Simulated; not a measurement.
**Structure search for Li3Os**

These are results of DFT PBE, scalar-relativistic, plane waves, PAW, not measurements. All cells share a 420 eV cutoff and Γ-centred k meshes spaced at most about 0.3 Å⁻¹ (about 0.25 or finer for metals, 2π included). No spin polarisation.

Formation energies are uncorrected and refer to the elements' standard structures at the same level.

All energies are static (0 K, no zero-point motion). Larger cells and other orderings weren't all tried, so the list isn't exhaustive. Spin–orbit coupling, which can matter for Os, is left out.

Invented guesses were relaxed alike, and ends that match in structure were merged. ΔE counts from the first row. Coordination counts all near atoms (those within 1.25 times the shortest distance at each site; a plus sign parts nearer from farther groups; a slash parts the counts of unlike sites). The ends were matched against large subsets of the Crystallography Open Database and the Materials Project, so a missing match doesn't prove that a structure is unreported.

```tsv
#	reached from	type and space group	atoms	Å³/atom	coordination	ΔE (meV/atom)	gap on mesh (eV)	in databases
1	close-packed layers stacked ABCB	P-3m1 (No. 164)	4	15.1	Li 6+6/9+3, Os 12	0	0.00	no match
2	RuBr3 type (P6_3/mcm), changed on relaxing	P6/mmm (No. 191)	4	13.6	Li 6+4, Os 2+12	22	0.00	no match
3	Cu3Au (L1_2) type (Pm-3m)	Cu3Au (L1_2), Pm-3m (No. 221)	4	13.0	Li 12, Os 12	418	0.00	no match
4	Ni3Sn (D0_19) type (P6_3/mmc)	Ni3Sn (D0_19), P6_3/mmc (No. 194)	8	13.3	Li 12, Os 12	470	0.00	no match
```

The lowest: Space group P-3m1 (No. 164), trigonal, a = 2.683 Å, c = 9.706 Å. Around Li on a site of symmetry 3m lie 6 Li at 2.68 Å, 3 Os at 2.71 Å and 3 Li at 3.06 Å; Li on a site of symmetry -3m is surrounded by 6 Li at 2.68 Å and 6 Li at 3.06 Å; Os is surrounded by 6 Os at 2.68 Å and 6 Li at 2.71 Å. Its energy over the elements is +0.12 eV/atom. The separate elements lie lower, so it is unstable against them. An observed structure of this formula, if there is one, may be missing.

```yaml
crystal:
  lattice:
    - [2.68332, 0.00000, 0.00000]
    - [-1.34166, 2.32383, 0.00000]
    - [0.00000, 0.00000, 9.70649]
  atoms:
    - { symbol: Li, position: [0.66667, 0.33333, 0.72851] }
    - { symbol: Li, position: [0.00000, 0.00000, 0.00000] }
    - { symbol: Li, position: [0.33333, 0.66667, 0.27149] }
    - { symbol: Os, position: [0.00000, 0.00000, 0.50000] }
```

The second: Space group P6/mmm (No. 191), hexagonal, a = 5.086 Å, c = 2.436 Å. Li is surrounded by 6 Li at 2.44–2.54 Å and 4 Os at 2.82 Å; Os is surrounded by 2 Os at 2.44 Å and 12 Li at 2.82 Å. Counting all near atoms, the first has Li 6+6/9+3, Os 12 and the second has Li 6+4, Os 2+12. Cells relaxed within their symmetry can be saddle points.

Space group P6/mmm (No. 191). a = 5.086 Å, b = 5.086 Å, c = 2.436 Å, α = 90.00°, β = 90.00°, γ = 120.00°
| atom | site | symmetry | x | y | z |
| --- | --- | --- | --- | --- | --- |
| Li | 3g | mmm | 0.5000 | 0.5000 | 0.5000 |
| Os | 1a | 6/mmm | 0.0000 | 0.0000 | 0.0000 |

Some structure types and database cells were kept out of the candidates from the start, so a known form may be missing.
